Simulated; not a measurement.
# NbC: two electronic states of one cell

Aim: solve NbC (a slab in vacuum) from each of its saved states, at one geometry and mesh, and see which is lowest and how they differ.

Method: DFT, PBE, with U_eff = 2.73 eV on Nb d, dipole correction along c and an applied field of 0.231 V/Å, plane waves, PAW.

## Step 1: The system as given

Cell: a = 3.320 Å, b = 4.439 Å, c = 23.338 Å, α = 90.00°, β = 90.00°, γ = 89.04°. First neighbours, in Å of the first eight atoms: Nb1: 4 C at 2.10 to 2.34; Nb2: 6 C at 2.08 to 2.40; Nb3: 6 C at 2.14 to 2.55; Nb4: 6 C at 2.16 to 2.43; Nb5: 4 C at 2.07 to 2.37; C6: 4 Nb at 2.10 to 2.38; C7: 5 Nb at 2.20 to 2.24; C8: 6 Nb at 2.08 to 2.43.

The coordinates stand in the input below.

The states: A, no atom with a moment over 0.3 μB (no spin polarisation); B, Nb1 up, Nb5 up (collinear spin). Each run reads its own saved solution as saved_state.

## Step 2: State A: the run

File input.yaml:

```yaml
crystal:
  lattice:
    - [3.320262, 0.0, 0.0]
    - [0.074549, 4.438024, 0.0]
    - [0.0, 0.0, 23.33799227]
  atoms:
    - { symbol: Nb, position: [0.771586, 0.260961, 0.36547802] }
    - { symbol: Nb, position: [0.224321, 0.717783, 0.43222811] }
    - { symbol: Nb, position: [0.83456, 0.201006, 0.50137715] }
    - { symbol: Nb, position: [0.319328, 0.707664, 0.56825501] }
    - { symbol: Nb, position: [0.817301, 0.21452, 0.63391376] }
    - { symbol: C, position: [0.759561, 0.734381, 0.36421299] }
    - { symbol: C, position: [0.265743, 0.219234, 0.42773964] }
    - { symbol: C, position: [0.79039, 0.709814, 0.49644083] }
    - { symbol: C, position: [0.271874, 0.192586, 0.56851321] }
    - { symbol: C, position: [0.814389, 0.680443, 0.63578701] }
kpoints:
  mp_grid: { grid: [5, 4, 1], shift: [0.5, 0.5, 0.0] }
magnetization:
  spin_polarized: false
scf:
  occupations: { method: fermi_dirac }
  lower_state_search: "off"
  max_iter: 200
hamiltonian:
  pseudopotentials: { kind: paw }
  xc: pbe
  hubbard:
    projectors: all-electron-ortho-atomic
    sites: [{ species: Nb, l: d, u_eff: 2.73 }]
efield:
  axis: 3
  dipole_correction: true
  amplitude: 0.231
basis:
  ecutwfc: 420
  fft_grid_basis: typed
output:
  forces: true
  stress: true
  eigenvalues: true
  populations: true
  elf: true
  write_potential: true
  volumetric_format: npy
  dos:
    e_range: [-12, 8]
    de: 0.05
    projected: { site_lists: { C: [C], Nb: [Nb] } }
    method: { smearing: { sigma: 0.1, scheme: gaussian } }
  write_potential_components: true
checkpoint:
  read: saved_state
```

Log, cut to the lines that bear on the results:

```text
Warning: checkpoint.read: basis.xc_grid differs: saved 1, current 2 (points along each axis for each point of the dense box; where the key is left out runs that use forces, runs that use the stress, dielectric runs by a finite field, finite-displacement phonons, runs of [...]
Warning: RAYON_NUM_THREADS=2 ignored (pool sized by the plan → 2); use --threads N
Nb: projections on atomic orbitals take those of the free atom [Ar 3d10] 4s2 4p6 4d4 5s1, of charge +0.00 (hamiltonian.pseudopotentials.projection_atoms); the dataset's partial waves leave at most 4.9e-6 of an orbital's norm unspanned inside its sphere
C: projections on atomic orbitals take those of the free atom [He] 2s2 2p2, of charge +0.00 (hamiltonian.pseudopotentials.projection_atoms); the dataset's partial waves leave at most 3.7e-9 of an orbital's norm unspanned inside its sphere
[...]
Pseudopotentials: kind: paw
Pseudopotential: Nb, paw, valence charge 13, recommended cutoff 420 eV (normal), Nb.paw
Pseudopotential: C, paw, valence charge 4, recommended cutoff 420 eV (normal), C.paw
Functional definition: PBE
[...]
Crystal: 10 atoms, lattice volume = 343.895 Å³
Basis set: ecut = 420 eV, 6753 PW (Γ), exchange–correlation on 48×60×320 points (8 copies of the dense FFT grid, shifted against one another)
Bands: 53, of which v1, the nominal top of the filled ones, is band 43 counted from 1 (42 counted from 0)
Symmetry: 1 space group operations
Space group: P1 (ITA 1), of the structure as read, at distance tolerance 7.0e-5 Å
k-points: 10 of 20 (time reversal used)
[...]
WARN: The input density's exchange-correlation potential varies sharply where the density is thin. Do not read a vacuum level from v_tot or v_xc, or from such a field of the output density. On a cell that repeats whose density bears no net charge and no dipole along the vacuum's axis use [...]
SCF converged after 12 iterations
Free energy (F): -23998.837739 eV
[...]
E sigma→0 (E₀):  -23998.743461 eV
Entropy (-TS):   -0.188556 eV (-18.856 meV/atom)
Fermi energy:    3.636527 eV
Dipole field:    D = 0.097084 V/Å  (p = 0.184506 e·Å, saw-weighted, corrected)
Work function:   not extracted (applied field tilts the vacuum); planar V_es + V_field profile in the machine report
Levels:          The Fermi level and band energies are counted from a zero that moves with the ramp; work functions are not
[...]
--- Forces (eV/Å), atoms counted from 1 ---
  atom   1  Nb    -0.70808161    -0.83308549     2.21455534
  atom   2  Nb     1.30192981     0.49555404    -2.38626371
  atom   3  Nb    -1.53362176     0.72846799    -0.57214405
  atom   4  Nb    -0.05379996    -0.99832510     1.20131916
  atom   5  Nb    -0.65472939    -0.30011079    -2.33240715
  atom   6  C      0.32177909    -0.48788403    -0.13020097
  atom   7  C      0.30261366     0.21711216    -0.35378177
  atom   8  C     -0.35397585    -0.10888710     1.48966792
[...]
--- Stress (GPa, compression-positive) ---
       -4.733674      -0.722460      -0.651618
       -0.722460      -3.412994       1.599972
       -0.651618       1.599972      -3.172748
  P = ⅓ Tr σ = -3.7731 GPa (-37.731 kbar)
--- Band table (eV; the first three rows and the last of 10) ---
[...]
Occupation matrices written to <dir>
--- Löwdin populations: 10 sites ---
  site symbol       q [e]
     0     Nb     12.2643
     1     Nb     12.2435
     2     Nb     12.3264
     3     Nb     12.2530
     4     Nb     12.2467
     5      C      4.7017
     6      C      4.6326
     7      C      4.6930
     8      C      4.6209
     9      C      4.6977
  spilling = 0.003766 (of n_electrons = 85.000000)
```

It took 9.9 s on 2 threads of an x86-64 CPU, shared host; peak memory 0.71 GiB.

## Step 3: What state A looks like

Counts of states in windows (eV from the Fermi level; Gaussian smearing of 0.1 eV), total and projected:

```
from    to  total   C p  Nb s  Nb d
-7.0  -6.0   0.99  0.44  0.12  0.40
-6.0  -5.0   3.76  1.79  0.32  1.48
-5.0  -4.0   7.74  3.83  0.25  3.35
-4.0  -3.0   9.09  4.36  0.12  4.29
-3.0  -2.0   3.98  1.78  0.05  1.99
-2.0  -1.0   5.12  2.28  0.08  2.55
-1.0   0.0   4.22  1.15  0.18  2.73
 0.0   1.0   6.05  0.98  0.53  4.29
 1.0   2.0   7.08  0.99  0.38  5.39
```

The bands computed are complete only to about 2.3 eV above the Fermi level.

Gathered by element (positive charge: electrons given up): Löwdin charges also hold the electrons that the projection spills.

```
element  atoms  Löwdin charge (e)
     Nb      5     +0.67 to +0.76
      C      5     -0.70 to -0.62
```

Löwdin charges rest on a small set of atomic orbitals that misses 0.4 % of the electrons, so they need not add up to the cell's charge and can differ from Bader's even in sign.

Eigenvalues of the corrected shells' occupation matrices:

```
atom  shell  spin               eigenvalues
 Nb1      d  each  0.26 0.34 0.38 0.45 0.48
 Nb2      d  each  0.31 0.36 0.38 0.43 0.45
 Nb3      d  each  0.34 0.39 0.40 0.42 0.43
 Nb4      d  each  0.31 0.37 0.39 0.43 0.44
 Nb5      d  each  0.29 0.34 0.36 0.45 0.48
```

## Step 4: State B: the run

input.yaml, as its differences from that of step 2:

```diff
@@ -6,7 +6,7 @@
   atoms:
-    - { symbol: Nb, position: [0.771586, 0.260961, 0.36547802] }
-    - { symbol: Nb, position: [0.224321, 0.717783, 0.43222811] }
-    - { symbol: Nb, position: [0.83456, 0.201006, 0.50137715] }
-    - { symbol: Nb, position: [0.319328, 0.707664, 0.56825501] }
-    - { symbol: Nb, position: [0.817301, 0.21452, 0.63391376] }
+    - { symbol: Nb, position: [0.771586, 0.260961, 0.36547802], spin: 1.0 }
+    - { symbol: Nb, position: [0.224321, 0.717783, 0.43222811], spin: 1.0 }
+    - { symbol: Nb, position: [0.83456, 0.201006, 0.50137715], spin: 1.0 }
+    - { symbol: Nb, position: [0.319328, 0.707664, 0.56825501], spin: 1.0 }
+    - { symbol: Nb, position: [0.817301, 0.21452, 0.63391376], spin: 1.0 }
     - { symbol: C, position: [0.759561, 0.734381, 0.36421299] }
@@ -19,3 +19,3 @@
 magnetization:
-  spin_polarized: false
+  spin_polarized: true
 scf:
```

Log, cut to the lines that bear on the results:

```text
Warning: checkpoint.read: basis.xc_grid differs: saved 1, current 2 (points along each axis for each point of the dense box; where the key is left out runs that use forces, runs that use the stress, dielectric runs by a finite field, finite-displacement phonons, runs of [...]
Warning: RAYON_NUM_THREADS=2 ignored (pool sized by the plan → 2); use --threads N
Nb: projections on atomic orbitals take those of the free atom [Ar 3d10] 4s2 4p6 4d4 5s1, of charge +0.00 (hamiltonian.pseudopotentials.projection_atoms); the dataset's partial waves leave at most 4.9e-6 of an orbital's norm unspanned inside its sphere
C: projections on atomic orbitals take those of the free atom [He] 2s2 2p2, of charge +0.00 (hamiltonian.pseudopotentials.projection_atoms); the dataset's partial waves leave at most 3.7e-9 of an orbital's norm unspanned inside its sphere
[...]
[... 4 set-up lines as earlier in the session ...]
[...]
Crystal: 10 atoms, lattice volume = 343.895 Å³
[...]
WARN: The output density's exchange-correlation potential varies sharply where the density is thin. Do not read a vacuum level from v_tot or v_xc, or from such a field of the output density. On a cell that repeats whose density bears no net charge and no dipole along the vacuum's axis use [...]
--- Forces (eV/Å), atoms counted from 1 ---
  atom   1  Nb    -0.71181184    -1.01533915     1.72184464
  atom   2  Nb     1.24735646     0.46927162    -2.33535540
  atom   3  Nb    -1.67895537     0.83338653    -0.55050085
  atom   4  Nb    -0.04274336    -1.03532781     1.01192289
  atom   5  Nb    -0.67773664    -0.35735383    -1.86793210
  atom   6  C      0.45404462    -0.34133535     0.03689397
  atom   7  C      0.27892431     0.21035203    -0.10577165
  atom   8  C     -0.35801082    -0.15602857     1.50882679
[...]
--- Stress (GPa, compression-positive) ---
       -4.168849      -0.717700      -0.714049
       -0.717700      -3.117954       1.721914
       -0.714048       1.721914      -2.636477
  P = ⅓ Tr σ = -3.3078 GPa (-33.078 kbar)
--- Band table (eV; the first three rows and the last of 20) ---
[...]
Occupation matrices written to <dir>
--- Löwdin populations: 10 sites ---
  site symbol       q [e]    m [muB]
     0     Nb     12.2607     1.2236
     1     Nb     12.2344     0.0950
     2     Nb     12.3074    -0.0061
     3     Nb     12.2489     0.0932
     4     Nb     12.2336     1.0833
     5      C      4.6982    -0.1191
     6      C      4.6538    -0.1262
     7      C      4.6994     0.0022
     8      C      4.6407    -0.0979
     9      C      4.6969    -0.1123
  spilling = 0.003837 (of n_electrons = 85.000000)
```

Wall time 29 s (2 threads of an x86-64 CPU, shared host); peak memory 0.83 GiB.

## Step 5: What state B looks like

States per cell by energy window, from dos.tsv and pdos.tsv (Gaussian smearing of 0.1 eV; eV from the Fermi level):

```
from    to  total    up  down   C p  Nb s  Nb d
-7.0  -6.0   1.13  0.67  0.46  0.50  0.13  0.46
-6.0  -5.0   3.87  2.03  1.83  1.84  0.33  1.53
-5.0  -4.0   8.05  4.28  3.75  3.95  0.24  3.54
-4.0  -3.0   8.63  4.17  4.46  4.13  0.11  4.09
-3.0  -2.0   4.19  2.02  2.17  1.82  0.05  2.16
-2.0  -1.0   5.27  2.90  2.37  2.19  0.11  2.75
-1.0   0.0   3.74  2.44  1.29  1.25  0.12  2.21
 0.0   1.0   5.98  3.02  2.96  1.03  0.45  4.27
 1.0   2.0   7.20  3.57  3.63  0.99  0.44  5.44
```

The bands computed are complete only to about 2.6 eV above the Fermi level.

Gathered by element (positive charge: electrons given up): Löwdin charges also hold the electrons that the projection spills.

```
element  atoms  Löwdin charge (e)  sphere moment, size (μB)
     Nb      5     +0.69 to +0.77              0.01 to 0.51
      C      5     -0.70 to -0.64              0.00 to 0.09
```

The Löwdin projection spills 0.4 % of the electrons and depends on the orbitals chosen; where it disagrees with Bader's partition, neither is an observable.

Occupation eigenvalues of the Hubbard shells:

```
atom  shell  spin               eigenvalues
 Nb1      d    up  0.40 0.43 0.52 0.53 0.61
 Nb1      d  down  0.15 0.24 0.27 0.29 0.40
 Nb2      d    up  0.33 0.37 0.38 0.44 0.45
 Nb2      d  down  0.30 0.34 0.36 0.43 0.45
 Nb3      d    up  0.33 0.36 0.41 0.42 0.44
 Nb3      d  down  0.35 0.37 0.39 0.42 0.43
 Nb4      d    up  0.35 0.36 0.39 0.43 0.45
 Nb4      d  down  0.29 0.35 0.38 0.42 0.43
 Nb5      d    up  0.37 0.41 0.48 0.54 0.61
 Nb5      d  down  0.18 0.23 0.28 0.31 0.41
```

The main site moments: Nb1 up, Nb5 up.

## Step 6: The states side by side

```
state  free energy (meV/atom)  largest site moment (μB)  size of the net moment (μB/cell)  gap (eV)  pressure (GPa)  largest force (eV/Å)  SCF cycles
    A                     8.0                         –                                 –     metal            -3.8                  2.76          12
    B                     0.0                      0.51                              2.08     metal            -3.3                  2.69          22
```

**Reading.** State B wins by 8.0 meV per atom over A. The atoms are far from rest (forces to 2.8 eV/Å), so order and character hold for this geometry alone. Not all runs allow spin: where it is off, the gap in energy is mostly the cost of forbidding moments, not two ends of one search.

Limits of this run: the exchange-correlation potential is rough where the density is thin; the k mesh is coarse for a cell without a gap; stress is the mean over slab and vacuum.
